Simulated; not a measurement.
CsBr built on the h-MgO prototype, relaxed with r2SCAN, was run under altered settings. All numbers are computed, without spin polarisation but where a row says otherwise.

```yaml
crystal:
  lattice:
    - [6.21534, 0.00000, 0.00000]
    - [-3.10767, 5.38264, 0.00000]
    - [0.00000, 0.00000, 7.26175]
  atoms:
    - { symbol: Cs, position: [0.33333, 0.66667, 0.25000] }
    - { symbol: Cs, position: [0.66667, 0.33333, 0.75000] }
    - { symbol: Br, position: [0.66667, 0.33333, 0.25000] }
    - { symbol: Br, position: [0.33333, 0.66667, 0.75000] }
```

The base run's other keys:
```yaml
kpoints:
  mp_grid: { grid: [3, 3, 2] }
hamiltonian:
  xc: hse06
scf:
  occupations: { method: fixed }
  n_extra_bands: 5
```

It takes 12 iterations with 4735 plane waves at 420 eV and 6 k points, and leaves a mean stress of +0.09 GPa. The gap over this mesh is 5.141 eV. It ran on 4 threads of Arm Neoverse N1 (shared host).

Outcomes, with energy and stress as changes against the base:
```
                                 setting    outcome  ΔF (meV/atom)  Δ mean stress (GPa)  gap on the mesh (eV)  iterations  wall time
  PBE hybrid, exx coeff 0.15, unscreened  converged              –                  0.0                 5.141          11       28 s
PBE hybrid, exx coeff 0.5, omega 0.1 1/Å  converged              –                 -0.1                 6.954          16       37 s
  PBE hybrid, exx coeff -0.2, unscreened    refused              –                    –                     –           –     0.04 s
                      basis.ecutwfc: 600  converged           -1.6                  0.0                 5.141          11       70 s
```
A dash marks a value that wasn't obtained or can't be compared. Stress is positive in compression. The base took 27 s. The base's mesh is coarse for a hybrid, so its own values aren't converged.

- PBE hybrid, exx coeff 0.5, omega 0.1 1/Å. That is 50 % exact exchange, screened with ω = 0.1 1/Å, against HSE06's 25 % screened at 0.208 1/Å. The mean stress moves by -0.1 GPa and the gap on the mesh by +1.812 eV (to 6.954). Totals of different functionals aren't comparable. The program warns that on this mesh the truncation of the exchange isn't bounded, so part of the change can be an error of the mesh.
- PBE hybrid, exx coeff -0.2, unscreened. It is rejected at once. Error: invalid value for `hamiltonian.xc.exx.coeff`: must be finite and in (0, 1]; got -0.2
- basis.ecutwfc: 600. 8093 plane waves in place of 4735. The free energy moves by -1.6 meV an atom, the mean stress by 0.0 GPa and the gap on the mesh by 0.000 eV (to 5.141). The base cutoff was converged to that degree.

Spin-orbit coupling is left out.

The stress of a hybrid is loosely converged in these runs.

The meshes of the hybrids are coarse, so their gaps aren't converged to the digits shown.

For some runs the program warns that the potential is rough where the density is thin, which bears on the empty states there.
